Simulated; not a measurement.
# PaAs2 (UAs2 type): a single-point run

Aim: a sound single-point run of PaAs2 (UAs2 type). The structure is shown as the input types it.

Computed with an electronic-structure code (Kohn-Sham DFT, with the functional, basis and potentials that each input names (as first typed), unless a step's input says otherwise).

2 further runs of the same task are left out: 2 that didn't finish.

### 1 The structure to begin with

It takes space group P4/nmm (No. 129, tetragonal). Conventional cell: a = 4.019 Å, b = 4.019 Å, c = 8.142 Å, α = 90.00°, β = 90.00°, γ = 90.00°. Pa (site symmetry 4mm) has 9 As at 2.91 to 3.04 Å as nearest neighbours. As (site symmetry 4mm) is surrounded by 5 Pa at 2.91 to 2.94 Å. As (site symmetry -4m2) has 4 As at 2.84 Å and 4 Pa at 3.04 Å as nearest neighbours.

As a file:

```
Pa As
1.0
     4.01903    0.00000    0.00000
     0.00000    4.01903    0.00000
     0.00000    0.00000    8.14205
Pa As
2 4
Cartesian
  2.0095 0.0000 2.2828
  0.0000 2.0095 5.8592
  2.0095 0.0000 5.2221
  0.0000 2.0095 2.9200
  0.0000 0.0000 0.0000
  2.0095 2.0095 0.0000
```

### 2 The run

The input, input.yaml:

```yaml
crystal:
  lattice:
    - [4.0190277839, 0.0, 0.0]
    - [0.0, 4.0190277839, 0.0]
    - [0.0, 0.0, 8.1420518519]
  atoms:
    - { symbol: Pa, position: [0.5, 0.0, 0.2803749015], spin: 1.0 }
    - { symbol: Pa, position: [0.0, 0.5, 0.7196250985], spin: 1.0 }
    - { symbol: As, position: [0.5, 0.0, 0.6413740131] }
    - { symbol: As, position: [0.0, 0.5, 0.3586259869] }
    - { symbol: As, position: [0.0, 0.0, 0.0] }
    - { symbol: As, position: [0.5, 0.5, 0.0] }
basis:
  ecutwfc: 420
  ecutrho_ratio: 4
kpoints:
  mp_grid: { grid: [8, 8, 4] }
hamiltonian:
  xc: pbe
  hubbard: { sites: [{ species: Pa, l: f, u_eff: 40.0 }] }
scf:
  occupations: { method: gaussian, width: 0.05 }
  max_iter: 60
output:
  forces: true
  stress: true
magnetization:
  spin_polarized: true
```

Run with:

```console
$ dft run input.yaml --threads 4 --pin off --max-ram 8192MiB --backend cpu --events-out ev --progress --plain --runs-dir out
```

What happens when this is run?

The run converged and reported no error, with warnings (filled band counts differ across k points, seeded moment not kept). It gives a pressure of 18 GPa, which is large; a structure far from rest gives such values too, whatever the setting.

Look at the input: hamiltonian.hubbard.sites is [{species: Pa, l: f, u_eff: 40.0}]. The U is far outside the few eV that correlated shells need; it reshapes the shell's occupations.

The test: delete hamiltonian.hubbard.sites.

Of two timed runs behind this (inputs of 6 atoms), the shorter took 45 s of wall time and the longer 66 s, on 4 threads of Arm Neoverse V2. The hosts were shared, so the times are rough. The program was a development build.
